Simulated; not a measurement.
Hf$_{3}$ZrSe$_{8}$: computed properties

Level of theory: DFT PBE, scalar-relativistic, plane waves, PAW.

Cutoff 420 eV; k points 6×6×6 on the computed 12-atom cell (Γ-centred); Gaussian smearing, width 0.02 eV; no spin polarisation.

The structure is relaxed at this level of theory with its symmetry kept, and needn't be the ground state of this composition.

Space group P2/m (No. 10), monoclinic, a = 6.545 Å, b = 7.559 Å, c = 7.007 Å, β = 90.1°. Zr is surrounded by 6 Se at 2.70–2.71 Å and 6 Hf at 3.78 Å; Hf on a site of symmetry 2 is surrounded by 6 Se at 2.69 Å, 4 Hf at 3.78 Å and 2 Zr at 3.78 Å; Hf on a site of symmetry 2/m has 6 Se at 2.69 Å, 4 Hf at 3.78 Å and 2 Zr at 3.78 Å; around Se on a site of symmetry 1 lie 2 Hf at 2.69 Å and 1 Zr at 2.70 Å; Se on a site of symmetry m has 3 Hf at 2.69 Å; around Se on a second site of symmetry m lie 2 Hf at 2.69 Å and 1 Zr at 2.71 Å.

```json
{
 "Volume per atom": "28.89 Å³",
 "Formation energy from the elements' standard states (uncorrected)": "-1.346 eV/atom",
 "Kohn–Sham band gap": "0.50 eV, indirect from Γ to A",
 "Orbital (Löwdin) character of the top 1 eV of the valence band": "Se 4p 89 %",
 "Orbital (Löwdin) character of the lowest 1 eV of the conduction band": "Hf 5d 46 %, Zr 4d 31 %, Se 4p 18 %",
 "Electron masses at the edge by direction of the standard setting (m_e; one valley, along these axes only; no spin-orbit coupling)": "x: 0.23, 0.27; y: 0.59, 0.55; z: 2.2, 2.0",
 "Hole masses at the edge by direction of the standard setting (m_e; one valley, along these axes only; no spin-orbit coupling)": "x: 0.32, 0.12; y: 0.29, 0.13; z: 8.6, 8.9"
}
```

Spin-orbit coupling is left out, which matters for the bands of heavy elements. The cell holds layers, chains or molecules and no dispersion correction was added, so their binding is poorly described.

The cell was found from a structure generator's guess, not taken from experiment. Kohn–Sham gaps at this level usually fall short of measured ones. Löwdin shares on free-atom orbitals overweight diffuse shells in the empty bands.

Wall times with 12 atoms in the input, where recorded: PBE cell relaxation, 92 s; PBE single point, 2.8 min. They ran on 4 threads of Intel Xeon Platinum 8488C (Sapphire Rapids). Launch command: `dft run input.yaml --threads 4 --pin off --max-ram 8192MiB --backend cpu --events-out ev --progress --plain --runs-dir out`. The times give a sense of scale, and aren't a controlled comparison. The hosts were shared, so the times are rough. The program was a development build.
